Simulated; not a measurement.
The cell is an ordered 6-atom cell of B3Sb2P on the zincblende lattice (I-4m2); cell and atoms were relaxed with r2SCAN. It is tetragonal, I-4m2 (No. 119); a = 3.536 Å, c = 15.139 Å in the conventional setting, 15.77 Å³ an atom. P has 4 B at 2.06 Å; B has 2 P at 2.06 Å and 2 Sb at 2.24 Å; Sb has 4 B at 2.22–2.24 Å; B has 4 Sb at 2.22 Å.

```yaml
crystal:
  lattice:
    - [-1.76784, 1.76784, 7.56964]
    - [1.76784, -1.76784, 7.56964]
    - [1.76784, 1.76784, -7.56964]
  atoms:
    - { symbol: P, position: [0.00000, 0.00000, 0.00000] }
    - { symbol: B, position: [0.57021, 0.07021, 0.50000] }
    - { symbol: Sb, position: [0.66109, 0.66109, 0.00000] }
    - { symbol: B, position: [0.25000, 0.75000, 0.50000] }
    - { symbol: Sb, position: [0.33891, 0.33891, 0.00000] }
    - { symbol: B, position: [0.92979, 0.42979, 0.50000] }
```

The questions ask for values computed with an electronic-structure code on this geometry. The cell comes from a prototype generator: it can be a known phase or a hypothetical one. No magnetic order is allowed.

Q: Is there a gap with r2SCAN, and of what kind?

A: r2SCAN gives an indirect gap of 0.42 eV, from Γ to Γ–M (0.74 of the way from Γ); the least direct gap is 0.46 eV at Γ.

Q: Estimate the gap with PBE+SOC on 10×10×10.

A: With PBE+SOC the valence top lies at Γ and the conduction bottom at Γ–M (0.74 of the way from Γ), 0.24 eV higher; the smallest vertical gap, at Γ, is 0.30 eV. The gap differs by -0.18 eV from r2SCAN's.

Q: What does HSE06 give for the gap (6×6×6 mesh)?

A: With HSE06 the valence top lies at Γ and the conduction bottom at Γ–M (0.67 of the way from Γ), 0.92 eV higher; the smallest vertical gap, at Γ, is 0.96 eV. The gap differs by +0.50 eV from r2SCAN's.

Q: Estimate the gap with PBE0 on 6×6×6.

A: With PBE0 the valence top lies at Γ and the conduction bottom at Γ–M (0.67 of the way from Γ), 1.59 eV higher; the smallest vertical gap, at Γ, is 1.62 eV. The gap differs by +1.17 eV from r2SCAN's.

Q: What do these levels agree on?

A: Direct and least gap lie within 0.04 eV at some levels, so the kind of gap isn't settled.

Only the levels marked +SOC include spin-orbit coupling.

Where an edge lies off the special points, it is a point of the mesh or the k point where a search put PBE's edge or least direct gap, reused for the other functionals, whose own edges may lie a little apart.

PBE's own run along the path (0.33 eV) came before the search for the edges and missed one, so it isn't listed.

Run times: 7 timed runs behind this (inputs of 6 atoms) needed 11 s to 5.1 min of wall time each (median 63 s), on 4 threads of Arm Neoverse V1. Among them: PBE band structure, 11 s; r2SCAN single point, 21 s; PBE relaxation, 46 s; r2SCAN relaxation, 69 s; HSE06 single point, 4.5 min; PBE0 single point, 5.1 min. Launch command: `dft run input.yaml --threads 4 --pin off --max-ram 6451MiB --backend cpu --events-out ev --progress --plain --runs-dir out`. Each time covers all that its run computed. The hosts were shared, so the times are rough. The program was a development build.
